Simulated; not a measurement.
Wurtzite MgSe: a relaxation of cell and atoms in a PAW code (PBEsol). The starting cell was estimated from covalent radii.

```yaml
crystal:
  lattice:
    - [4.0798701156, 0.0, 0.0]
    - [-2.0399350578, 3.5332711642, 0.0]
    - [0.0, 0.0, 6.6624278987]
  atoms:
    - { symbol: Mg, position: [0.3333333333, 0.6666666667, 0.0] }
    - { symbol: Mg, position: [0.6666666667, 0.3333333333, 0.5] }
    - { symbol: Se, position: [0.3333333333, 0.6666666667, 0.375] }
    - { symbol: Se, position: [0.6666666667, 0.3333333333, 0.875] }
kpoints:
  mp_grid: { grid: [6, 6, 4] }
hamiltonian:
  xc: pbesol
scf:
  occupations: { method: fermi_dirac, width: 0.03 }
relax:
  f_tol: 0.01
  cell: {}
  max_steps: 120
```

The trajectory has 5 recorded frames, each with fractional positions and then forces in eV/Å along x, y and z. The last, and any step after a large change of cell, is solved on a basis re-selected at its cell; pressure is positive in compression.

Step 1: energy 0.0 meV/atom from step 1, largest force component 0.049 eV/Å, pressure +4.86 GPa; a = 4.080 Å, b = 4.080 Å, c = 6.662 Å, α = 90.00°, β = 90.00°, γ = 120.00°
```
Mg 0.3333 0.6667 0.0000     0.000   0.000  -0.049
Mg 0.6667 0.3333 0.5000     0.000   0.000  -0.049
Se 0.3333 0.6667 0.3750     0.000   0.000   0.049
Se 0.6667 0.3333 0.8750     0.000   0.000   0.049
```

Problem. Estimate where the relaxation ends.

Solution.
Step 2: energy -30.0 meV/atom from step 1, largest force component 0.026 eV/Å, pressure +0.67 GPa; a = 4.190 Å, b = 4.190 Å, c = 6.788 Å, α = 90.00°, β = 90.00°, γ = 120.00°
```
Mg 0.3333 0.6667 0.9988     0.000   0.000  -0.026
Mg 0.6667 0.3333 0.4988     0.000   0.000  -0.026
Se 0.3333 0.6667 0.3762     0.000   0.000   0.026
Se 0.6667 0.3333 0.8762     0.000   0.000   0.026
```

Step 3: energy -30.9 meV/atom from step 1, largest force component 0.010 eV/Å, pressure +0.07 GPa; a = 4.215 Å, b = 4.215 Å, c = 6.792 Å, α = 90.00°, β = 90.00°, γ = 120.00°
```
Mg 0.3333 0.6667 0.9980     0.000   0.000  -0.010
Mg 0.6667 0.3333 0.4980     0.000   0.000  -0.010
Se 0.3333 0.6667 0.3770     0.000   0.000   0.010
Se 0.6667 0.3333 0.8770     0.000   0.000   0.010
```

Step 4: energy -30.9 meV/atom from step 1, largest force component 0.000 eV/Å, pressure 0.00 GPa; a = 4.220 Å, b = 4.220 Å, c = 6.782 Å, α = 90.00°, β = 90.00°, γ = 120.00°
```
Mg 0.3333 0.6667 0.9976     0.000   0.000   0.000
Mg 0.6667 0.3333 0.4976     0.000   0.000   0.000
Se 0.3333 0.6667 0.3774     0.000   0.000   0.000
Se 0.6667 0.3333 0.8774     0.000   0.000   0.000
```

Step 5: energy -31.0 meV/atom from step 1, largest force component 0.000 eV/Å, pressure 0.00 GPa; a = 4.220 Å, b = 4.220 Å, c = 6.782 Å, α = 90.00°, β = 90.00°, γ = 120.00°
```
Mg 0.3333 0.6667 0.9976     0.000   0.000   0.000
Mg 0.6667 0.3333 0.4976     0.000   0.000   0.000
Se 0.3333 0.6667 0.3774     0.000   0.000   0.000
Se 0.6667 0.3333 0.8774     0.000   0.000   0.000
```

The walk took 4 steps and changed the volume by +8.9 %. The last SCF, on a fresh basis, lies 31.0 meV an atom below the first. Final cell: space group P6_3mc (No. 186), hexagonal; a = 4.220 Å, c = 6.782 Å in the conventional setting, 26.16 Å³ an atom. Mg is surrounded by 4 Se at 2.57–2.58 Å; Se is surrounded by 4 Mg at 2.57–2.58 Å.

Run as `dft run input.yaml --threads 2 --pin off --max-ram 2211MiB --backend cpu --events-out ev --progress --plain --runs-dir out`. Wall time 12 s on 2 threads of Arm Neoverse V1, on a shared host; peak host memory 0.36 GiB.

Simulation only: spin-unpolarised, and no claim that this is the phase found in nature.
